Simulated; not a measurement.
Level of theory: DFT PBE, scalar-relativistic, plane waves, PAW. Settings: cutoff 420 eV, Γ-centred meshes spaced at most about 0.3 Å⁻¹, and about 0.25 Å⁻¹ or finer for metals (2π included), Gaussian smearing. Spin is collinear in cells that carry moments; the others ran without spin or lost their moments.

Temperature and zero-point effects are left out.

Problem. Which of these relaxed structures of Co₂W₃ is the lowest in energy?
A. (no moments) Space group I4/mmm (No. 139), tetragonal, a = 2.673 Å, c = 19.284 Å. Around Co lie 8 W at 2.63–2.64 Å and 4 Co at 2.67 Å; W on a site of symmetry 4mm has 4 Co at 2.63 Å, 4 W at 2.67 Å and 4 W at 2.97 Å; W on a site of symmetry 4/mmm has 8 Co at 2.64 Å and 4 W at 2.67 Å.
B. (no moments) Space group P6_3/mmc (No. 194), hexagonal, a = 2.738 Å, c = 21.947 Å. Co is surrounded by 3 Co at 2.50 Å, 3 W at 2.57 Å and 6 Co at 2.74 Å; W on a site of symmetry 3m has 3 Co at 2.57 Å, 6 W at 2.74 Å and 3 W at 2.96 Å; W on a site of symmetry -6m2 is surrounded by 6 W at 2.74 Å and 6 W at 2.96 Å.
C. (parallel moments up to 0.5 μB) Space group P-6m2 (No. 187), hexagonal, a = 2.738 Å, c = 21.773 Å. Co on its first site is surrounded by 6 W at 2.63 Å and 6 Co at 2.74 Å; Co on its second site has 6 W at 2.63 Å and 6 Co at 2.74 Å; W on a site of symmetry 3m has 6 Co at 2.63 Å and 6 W at 2.74 Å; around W on a site of symmetry -6m2 lie 6 Co at 2.63 Å and 6 W at 2.74 Å; 2 more sites not described.
D. (parallel moments up to 1.3 μB) Space group Fmmm (No. 69), orthorhombic, a = 3.300 Å, b = 4.215 Å, c = 20.309 Å. Co is surrounded by 2 Co at 2.35 Å, 2 W at 2.56 Å, 6 Co at 2.68–2.69 Å and 2 W at 2.87 Å; W on a site of symmetry mm2 is surrounded by 2 Co at 2.56 Å, 6 W at 2.68–2.82 Å, 2 Co at 2.87 Å, 2 W at 3.11 Å and 2 W at 3.30 Å; W on a site of symmetry mmm has 8 W at 2.68–2.82 Å, 4 W at 3.11 Å and 2 W at 3.30 Å.

Solution. A. The next of these, D, lies 83 meV/atom higher. Counting all near atoms (those within 1.25 times the shortest distance at each site; a plus sign parts nearer from farther groups; a slash parts the counts of unlike sites): A has Co 12, W 12/8+4; D has Co 12, W 12/8+6; C has Co 12, W 12; B has Co 12, W 12. All come from invented guesses. Shaken at random and relaxed again, A came back. Even the lowest of the cells shown lies +0.07 eV/atom against the elements.

Spin–orbit coupling, which can matter for W, is left out. The magnetic state reached may not be the lowest. Cells without such a test can be saddle points. Some candidate types were left out of the draw beforehand, so a known form may be missing.
